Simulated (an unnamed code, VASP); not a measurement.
# RbCl in VASP and in the unnamed code

```
Rb Cl
1.0
     4.55906    0.00000    0.00000
     0.00000    4.56821    0.00000
     0.00000    0.00000   23.80000
Rb Cl
1 1
Direct
  0.50000 0.50000 0.29412
  0.00000 0.00000 0.29412
```

Alike in both runs: functional PBE; k mesh 4 × 4 × 1; occupations gaussian, width 0.1 eV; no spin polarisation.

The unnamed code relaxed the structure, and its values are those at the end. VASP's run is a single point on that final structure, the one shown.

```csv
,VASP,unnamed code
version,VASP 6.6.1,unnamed code
potentials or method,"VASP PAW PBE potentials, release 64 (Rb_sv, Cl)","scalar-relativistic, plane waves, PAW"
plane-wave cutoff (eV),520,420
valence electrons in the cell,16,16
```

|  | VASP | unnamed code | unnamed code less VASP |
| --- | --- | --- | --- |
| gap on the k mesh at the Fermi level (eV) | 4.59 | 4.59 | +0.003 |
| least direct gap on the mesh (eV) | 4.59 | 4.59 | +0.003 |

The unnamed code warned: «slab_cell_height_set».

Cost of the runs:

|  | VASP | unnamed code |
| --- | --- | --- |
| wall time | not given | 48 s |
| run on | 1 core | 1 thread |
| processor | Intel Xeon 6975P-C (Granite Rapids) | Arm Neoverse V1 |
| launch command | `mpirun -np 1 vasp_std > vasp.out` | `dft run input.yaml --threads 1 --pin off --max-ram 2048MiB --backend cpu --events-out ev --progress --plain --runs-dir out` |

Each run was timed once on a host shared with other jobs, which can slow it. The unnamed code's time covers its whole relaxation, of 9 steps. The unnamed code was a development build.
